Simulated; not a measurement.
Input

```yaml
crystal:
  lattice:
    - [-1.4887079254, 1.4887079254, 1.4887079254]
    - [1.4887079254, -1.4887079254, 1.4887079254]
    - [1.4887079254, 1.4887079254, -1.4887079254]
  atoms:
    - { symbol: P, position: [0.0, 0.0, 0.0] }
hamiltonian:
  xc: r2scan
  pseudopotentials:
    kind: paw
    paw:
      P: "pseudopotentials/P.paw"
basis:
  ecutwfc: 500
  fft_grid_basis: typed
kpoints:
  mp_grid: { grid: [16, 16, 16], shift: [0, 0, 0] }
magnetization:
  spin_polarized: false
scf:
  occupations: { method: fermi_dirac, width: 0.1 }
  lower_state_search: "off"
output:
  stress: true
```

Output

```
Engine: dft, x86_64-unknown-linux-gnu
Pseudopotentials: kind: paw
Pseudopotential: P, paw, valence charge 5, recommended cutoff 500 eV (meta_gga) 
Functional definition: r2SCAN
  parameter k0 = 0.174
  parameter k1 = 0.065
  parameter a1 = 4.9479
  exchange = r2scan_x(k0 = k0, k1 = k1, a1 = a1)
  correlation = r2scan_c
Crystal: 1 atoms, lattice volume = 13.197 Å³
Basis set: ecut = 500 eV, 321 PW (Γ), exchange–correlation on 80×80×80 points (64 copies of the dense FFT grid, shifted against one another)
Bands: 7, of which v1, the nominal top of the filled ones, is band 3 counted from 1 (2 counted from 0)
Symmetry: 48 space group operations
Space group: Im-3m (ITA 229), of the structure as read, at distance tolerance 2.4e-5 Å
k-points: 145 of 4096
Non-local potential: P, projectors of the file, l = 0: 2, l = 1: 2, l = 2: 2
PAW form: soft (Blöchl's): semilocal exchange-correlation on the pseudo side does not see the compensation charge
PAW frozen core: P, regenerated for the run's functional (the file was generated under x = pbe(κ = 0.804, μ = 0.2195149727645171), c = pbe(β = 0.06672455060314922))
PAW one-centre angular grid: P, 302 points (default); XC on 160 Gauss nodes
Initial density: superposition of atomic densities (neutral atoms: chi_scale 0, normalization atom), corrected by the library's trained network
Initial wavefunctions: pseudopotential atomic-orbital guess
Functional: x = r2scan, c = r2scan; τ floored in thin density (d = 2e-4 eV/Å³)
SCF iter   1: F=-758.231331 eV  HF=-758.208422 eV  |F-HF|=2.29e-2  |Δ(HF+E_count)|=         —  Δρ=5.32e-3  dr2=2.10e-3  dr2_τ=4.30e-3  ethr=1.77e-3  ⟨swp⟩=6.3  Hψ=9927  notcnv=0
SCF iter   2: F=-758.234587 eV  HF=-758.233570 eV  |F-HF|=1.02e-3  |Δ(HF+E_count)|=   2.51e-2  Δρ=3.35e-3  dr2=7.14e-4  dr2_τ=5.35e-5  ethr=4.20e-5  ⟨swp⟩=2.0  Hψ=3158  notcnv=0  defer=32
SCF iter   3: F=-758.234872 eV  HF=-758.234859 eV  |F-HF|=1.33e-5  |Δ(HF+E_count)|=   1.29e-3  Δρ=3.36e-4  dr2=7.14e-6  dr2_τ=1.48e-6  ethr=1.43e-5  ⟨swp⟩=2.0  Hψ=1350  notcnv=0  defer=32
iter 4 did not close the SCF: its close was put off for the readings that it lacked (scf_convergence_deferred on its scf_iter line)
SCF iter   4: F=-758.234873 eV  HF=-758.234873 eV  |F-HF|=9.15e-8  |Δ(HF+E_count)|=   1.44e-5  Δρ=3.05e-5  dr2=4.86e-8  dr2_τ=4.19e-9  ethr=1.43e-7  ⟨swp⟩=2.0  Hψ=1348  notcnv=0  defer=32
iter 5 did not close the SCF: its close was put off for the readings that it lacked (scf_convergence_deferred on its scf_iter line)
SCF iter   5: F=-758.234873 eV  HF=-758.234873 eV  |F-HF|=1.82e-8  |Δ(HF+E_count)|=   8.13e-8  Δρ=8.94e-6  dr2=5.04e-9  dr2_τ=3.62e-10  ethr=9.72e-10  ⟨swp⟩=2.0  Hψ=1360  notcnv=0  defer=32
SCF iter   6: F=-758.234873 eV  HF=-758.234873 eV  |F-HF|=6.00e-10  |Δ(HF+E_count)|=   2.20e-8  Δρ=1.43e-6  dr2=1.54e-10  dr2_τ=8.03e-12  ethr=1.01e-10  ⟨swp⟩=1.6  Hψ=2946  notcnv=0
SCF 1 converged in 6 iterations: F = -758.234873 eV  dr2 = 1.54e-10
SCF converged after 6 iterations
Free energy (F): -758.234873 eV
Harris-Foulkes:  -758.234873 eV  (|F-HF|=6.00e-10)
Internal energy: -758.218918 eV  (E = F + TS)
E sigma→0 (E₀):  -758.226896 eV
Entropy (-TS):   -0.015955 eV (-15.955 meV/atom)
Fermi energy:    12.696255 eV
--- Per-component energies (eV) ---
  E_band       = 27.710016
  E_kinetic    = 71.640487
  E_local      = -10.413466  (includes V_loc(G=0)·N_el)
  E_nonlocal   = 32.953809
  E_hartree    = 2.247845
  E_xc         = -58.896217
  E_vxc        = -66.470905  (∫ρ·V_xc dr)
  E_paw        = -575.655695  (= ΣΔE_a)
  E_vpaw       = -7.787127  (= ΣTr[D̂ρ^β])
  E_aug_tail   = 0.000001  (compensation charges beyond the density's cutoff)
  E_vtau       = 3.291489  (kinetic-family band-sum trace: ∫τ·v_τ [+ j·A + Jᵃ·Aᵃ] dr)
  E_ewald      = -220.004839
  E_core_change = -0.090842  (= ΣΔE_core)
  E_smearing   = -0.015955  (= −TS)
  E_closure    = 0.000000  (closes the sum)
  Σ components = -758.234873   (vs F -758.234873, Δ=0.00e0)
--- Stress (GPa, compression-positive) ---
        8.946016       0.000000       0.000000
        0.000000       8.946016       0.000000
        0.000000      -0.000000       8.946016
  P = ⅓ Tr σ = 8.9460 GPa (89.460 kbar)
```

Launched by

```sh
dft run input.yaml --threads 1 --pin off --max-ram 3584MiB --backend cpu --events-out ev --progress --plain --runs-dir out
```

On 1 thread of Intel(R) Xeon(R) Platinum 8259CL CPU @ 2.50GHz (Skylake/Cascade Lake) (shared host) this took about 3.3 s of wall time and 3.2 s of CPU time.
